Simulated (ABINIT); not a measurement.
A calculation with ABINIT 10.8.3 (patched build) of SnS (ASE script, structure typed inline):

Contents of run.py:

```python
import json, os
import numpy as np
from ase.units import GPa
from ase.calculators.abinit import Abinit, AbinitProfile
from ase import Atoms

atoms = Atoms(['Sn', 'S'],
              cell=[[2.28523, -2.75952, 0.0], [2.28523, 2.75952, 0.0], [0.0, 0.0, 3.61376]],
              scaled_positions=[[0.0, 0.0, 0.0], [0.5, 0.5, 0.5]],
              pbc=True)

profile = AbinitProfile(command='abinit', pp_paths=[os.path.abspath('pseudos')])
params = dict(
    pps='pawxml', xc='PBE',
    chksymtnons=0,
    tolsym=1e-06,
    ecut=598.6505,
    pawecutdg=1197.301,
    pawxcdev=0,
    kptopt=1,
    ngkpt=[8, 8, 7],
    nshiftk=1,
    shiftk=[0.0, 0.0, 0.0],
    ixc=11,
    nband=14,
    occopt=3,
    tsmear=0.05,
    nstep=100,
    tolvrs=1e-09,
    prtwf=0,
    prtden=0,
)

atoms.calc = Abinit(profile=profile, directory='run', **params)
energy = atoms.get_potential_energy()
forces = atoms.get_forces()
stress = atoms.get_stress()
print(f'energy {energy:.6f} eV')
print('forces (eV/A)')
print(np.round(forces, 5))
print('stress (GPa, Voigt, tension positive)', np.round(stress / GPa, 4))
json.dump(dict(energy=energy, forces=forces.tolist(), stress=stress.tolist(), cell=atoms.cell.tolist(), frac=atoms.get_scaled_positions(wrap=False).tolist()), open('results.json', 'w'))
```

Potentials or basis: JTH PAW PBE v2.0.

Command:

```bash
$ python run.py
```

The cell was built by a generator and needn't be a form met in nature.

Problem. Write the same calculation in another form: native input, structure typed inline.

Solution. As run:

The input run.abi:

```
# Pseudopotentials
pp_dirpath "./"
pseudos "Sn.GGA_PBE-JTH.xml, S.GGA_PBE-JTH.xml"

# Structure
acell 3.5829075879 3.5829075879 3.61376 Angstrom
rprim
     0.6378143851    -0.7701901130     0.0000000000
     0.6378143851     0.7701901130     0.0000000000
     0.0000000000     0.0000000000     1.0000000000
ntypat 2
znucl 50 16
natom 2
typat 1 2
xcart
     0.0000000000     0.0000000000     0.0000000000
     4.3184588318     0.0000000000     3.4145083401
chkprim 0
chksymtnons 0
tolsym 1.0e-6

# Plane-wave basis
ecut 598.650497 eV
pawecutdg 44.0
pawxcdev 0

# k points
kptopt 1
ngkpt 8 8 7
nshiftk 1
shiftk 0.0 0.0 0.0

# Exchange and correlation
ixc 11

# Bands and occupations
nband 14
occopt 3
tsmear 0.05 eV

# SCF cycle
nstep 100
tolvrs 1.0e-9

# Output
iomode 3
prtwf 0
prteig 0
prtebands 0
prtden 1
prtvha 1
prtvclmb 1
prtpot 1
```

Potentials or basis: JTH PAW PBE v2.0.

Launch:

```sh
$ abinit run.abi > log 2>&1
```

Both were run:

|  | ASE script, structure typed inline | native input, structure typed inline |
| --- | --- | --- |
| Pressure | 0.3 GPa | 0.3 GPa |
| Band gap on the k mesh | none (metal or under the smearing width) | none (metal or under the smearing width) |
| Valence electrons inside the program's atomic spheres | Sn 11.73; S 3.50 | Sn 11.73; S 3.50 |

Keys that steer only the numerical path or the files written may differ.

Cost: of two timed runs behind this (PBE single point; inputs of 2 atoms), the shorter needed 33 s of wall time and the longer 34 s, on one thread of Arm Neoverse V2. The hosts were shared with other jobs, which can slow a run.
